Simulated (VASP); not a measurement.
# From an unnamed-code input to VASP: BeSe (rocksalt)

Unnamed-code input

```yaml
crystal:
  lattice:
    - [0.0, 2.459818167, 2.459818167]
    - [2.459818167, 0.0, 2.459818167]
    - [2.459818167, 2.459818167, 0.0]
  atoms:
    - { symbol: Be, position: [0.0, 0.0, 0.0] }
    - { symbol: Se, position: [0.5, 0.5, 0.5] }
kpoints:
  mp_grid: { grid: [8, 8, 8] }
hamiltonian:
  xc: lda
scf:
  occupations: { method: fermi_dirac, width: 0.02 }
relax:
  f_tol: 0.005
  cell: {}
```

Task: Write VASP inputs for this cell and level of theory.

Result: 

INCAR

```
GGA = CA
LWAVE = .FALSE.
NBANDS = 11
EDIFF = 1E-7
LASPH = .TRUE.
NELM = 120
SIGMA = 0.02
IBRION = 2
ENCUT = 600
NSW = 40
EDIFFG = -5E-3
ISIF = 3
ISMEAR = -1
LREAL = .FALSE.
LCHARG = .FALSE.
PREC = Accurate
```

KPOINTS

```
KPOINTS created by Atomic Simulation Environment
0
Gamma
8 8 8
0 0 0
```

POSCAR

```
Be Se
 1.0000000000000000
     0.0000000000000000    2.4598181669865045    2.4598181669865045
     2.4598181669865045   -0.0000000000000000    2.4598181669865045
     2.4598181669865045    2.4598181669865045    0.0000000000000000
 Be  Se
   1   1
Cartesian
  0.0000000000000000  0.0000000000000000  0.0000000000000000
  2.4598181669865045  2.4598181669865045  2.4598181669865045
```

VASP ran with the recommended LDA PAW datasets (8 valence electrons in the cell). Other inputs would serve too.

|  | unnamed code | VASP |
| --- | --- | --- |
| relaxed cell vector lengths | 3.417, 3.417, 3.417 Å | 3.421, 3.421, 3.421 Å |
| relaxed cell volume | 28.21 Å³ | 28.31 Å³ |

The two codes use different PAW datasets and cutoffs. VASP's cell holds 8 valence electrons and the unnamed code's 18. LDA means the Perdew–Zunger form with relativistic exchange in VASP and the Perdew–Wang form in the unnamed code.

The LDA relaxation behind this (2 atoms in its input) took 14 s of wall time on one MPI rank of Intel Xeon Platinum 8488C. Launch command: `mpirun -np 1 vasp_std`. The host was shared with other jobs.
